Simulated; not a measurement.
Level of theory: DFT PBE, scalar-relativistic, plane waves, PAW. All cells share a 420 eV cutoff and Γ-centred k meshes spaced about 0.3 Å⁻¹ or finer (0.25 for metals, 2π included). No spin polarisation.

These are static total energies at zero pressure.

Two relaxed structures of Ta5Ti3:

A.

```
Ti Ta
1.0
     3.32584    0.00000    0.00000
     0.00000    3.32584    0.00000
     0.00000    0.00000   12.88950
Ti Ta
3 5
Direct
  0.50000 0.50000 0.12329
  0.50000 0.50000 0.87671
  0.00000 0.00000 0.50000
  0.00000 0.00000 0.25101
  0.50000 0.50000 0.62755
  0.50000 0.50000 0.37245
  0.00000 0.00000 0.74899
  0.00000 0.00000 0.00000
```

B.

```
Ti Ta
1.0
     3.30479    0.00000    0.00000
     0.00000    3.30479    0.00000
     0.00000    0.00000   13.12472
Ti Ta
3 5
Direct
  0.50000 0.50000 0.62423
  0.50000 0.50000 0.37577
  0.00000 0.00000 0.50000
  0.00000 0.00000 0.74663
  0.00000 0.00000 0.25337
  0.00000 0.00000 0.00000
  0.50000 0.50000 0.87202
  0.50000 0.50000 0.12798
```

Question: Which placement of the atoms is lower in energy, and by how much?

Answer: B is lower, by 30 meV/atom. The two share one framework of sites and differ in which element sits where. A has Ti and Ta ordered on bcc sites, space group P4/mmm (No. 123), 17.8 Å³/atom and no gap on its mesh; B has Ti and Ta ordered on bcc sites, space group P4/mmm (No. 123), 17.9 Å³/atom and no gap. Counting all near atoms (those within 1.25 times the shortest distance at each site; a plus sign parts nearer from farther groups), A and B both have Ta 8+6, Ti 8+6. Even the lower one lies +0.05 eV/atom against the reference forms of the elements (uncorrected), so neither is stable at this level. In A, Ti on a site of symmetry 4mm is surrounded by 8 Ta at 2.84–2.87 Å, 5 Ti at 3.18–3.33 Å and 1 Ta at 3.21 Å; around Ti on a site of symmetry 4/mmm lie 8 Ta at 2.87 Å, 2 Ta at 3.21 Å and 4 Ti at 3.33 Å; around Ta on a site of symmetry 4mm lie 4 Ta at 2.83 Å, 4 Ti at 2.87 Å, 1 Ti at 3.21 Å and 5 Ta at 3.24–3.33 Å; 2 more sites not described. In B, Ti on a site of symmetry 4mm is surrounded by 4 Ta at 2.84 Å, 4 Ti at 2.85 Å, 1 Ta at 3.25 Å and 5 Ti at 3.26–3.30 Å; Ti on a site of symmetry 4/mmm is surrounded by 8 Ti at 2.85 Å, 2 Ta at 3.24 Å and 4 Ti at 3.30 Å; Ta on a site of symmetry 4mm is surrounded by 4 Ti at 2.84 Å, 4 Ta at 2.86 Å, 1 Ti at 3.24 Å and 5 Ta at 3.30–3.33 Å; 2 more sites not described. Both come from invented guesses. The lowest form computed isn't among them: it has Ti and Ta ordered on bcc sites, space group Cmmm (No. 65), 17.9 Å³/atom and lies 4 meV/atom below the best shown.

These runs have no spin–orbit coupling, which can matter for Ta.

Run times: 10 of the runs behind this (PBE cell relaxation; inputs of 8 atoms) needed 9.9 s to 3.6 min of wall time each (median 54 s), on one thread of Intel Xeon Platinum 8259CL (Skylake/Cascade Lake). Launch command: `dft run input.yaml --threads 1 --pin off --max-ram 2560MiB --backend cpu --events-out ev --progress --plain --runs-dir out`. The hosts were shared with other jobs. The program was a development build.
